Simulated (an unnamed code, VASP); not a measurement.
# AlAu3 in VASP and in the unnamed code

The input INCAR:

```
  PREC = Accurate
  ENCUT = 600
  EDIFF = 1E-7
  ISMEAR = 0
  SIGMA = 0.1
  LREAL = False
  LASPH = True
  NELM = 80
  ALGO = Normal
  ISIF = 3
  LWAVE = False
  LCHARG = False
  GGA = PE
  IBRION = 2
  NSW = 90
  EDIFFG = -0.04
```

Contents of KPOINTS:

```
Automatic mesh
0
Gamma
  6 6 6
```

The input POSCAR:

```
AlAu3
1.0
   -2.6427796000      2.6427796000      2.6427796000
    2.6427796000     -2.6427796000      2.6427796000
    2.6427796000      2.6427796000     -2.6427796000
Al Au
1 3
Direct
    0.0000000000      0.0000000000      0.0000000000
    0.5000000000      0.5000000000      0.0000000000
    0.5000000000      0.0000000000      0.5000000000
    0.0000000000      0.5000000000      0.5000000000
```

Input for the unnamed code:

```yaml
crystal:
  lattice:
    - [-2.6427796, 2.6427796, 2.6427796]
    - [2.6427796, -2.6427796, 2.6427796]
    - [2.6427796, 2.6427796, -2.6427796]
  atoms:
    - { symbol: Al, position: [0.0, 0.0, 0.0] }
    - { symbol: Au, position: [0.5, 0.5, 0.0] }
    - { symbol: Au, position: [0.5, 0.0, 0.5] }
    - { symbol: Au, position: [0.0, 0.5, 0.5] }
basis:
  ecutwfc: 420
kpoints:
  mp_grid: { grid: [6, 6, 6] }
hamiltonian:
  xc: pbe
scf:
  occupations: { method: gaussian, width: 0.1 }
  lower_state_search: "off"
output:
  forces: true
  stress: true
  eigenvalues: true
relax:
  adjacent_minimum: "off"
  f_tol: 0.04
  max_steps: 70
  cell: { stress_tol: 0.4 }
```

Alike in both runs: task relaxation of cell and atoms; functional PBE; k mesh 6 × 6 × 6; occupations gaussian, width 0.1 eV; no spin polarisation.

```csv
,VASP,unnamed code
version,VASP 6.6.1,unnamed code
potentials or method,"VASP PAW PBE potentials, release 64 (Al, Au)","scalar-relativistic, plane waves, PAW"
plane-wave cutoff (eV),600,420
valence electrons in the cell,36,60
```

|  | VASP | unnamed code | unnamed code less VASP |
| --- | --- | --- | --- |
| gap on the k mesh at the Fermi level, each at its own relaxed structure (eV) | none | none | - |
| relaxed volume (Å³/atom) | 19.68 | 19.68 | +0.001 |
| relaxed cell length with the largest relative difference (Å) | 4.676 | 4.676 | +0.0001 |
| energy change over the relaxation (meV/atom) | -26 | -27 | -1.2 |

A gap of «none» marks a metal or a gap that the smearing closes. The two sets of potentials don't hold the same shells in valence.

The runs have no spin-orbit coupling, so splittings on Au are missing.

Time and hardware:

- unnamed code: 9.6 s of wall time on 1 thread of an Arm Neoverse V2, started by `dft run input.yaml --threads 1 --pin off --max-ram 2048MiB --backend cpu --events-out ev --progress --plain --runs-dir out`.

Each run was timed once on a host shared with other jobs, which can slow it. The unnamed code's time covers its whole relaxation, of 5 steps. The unnamed code was a development build.
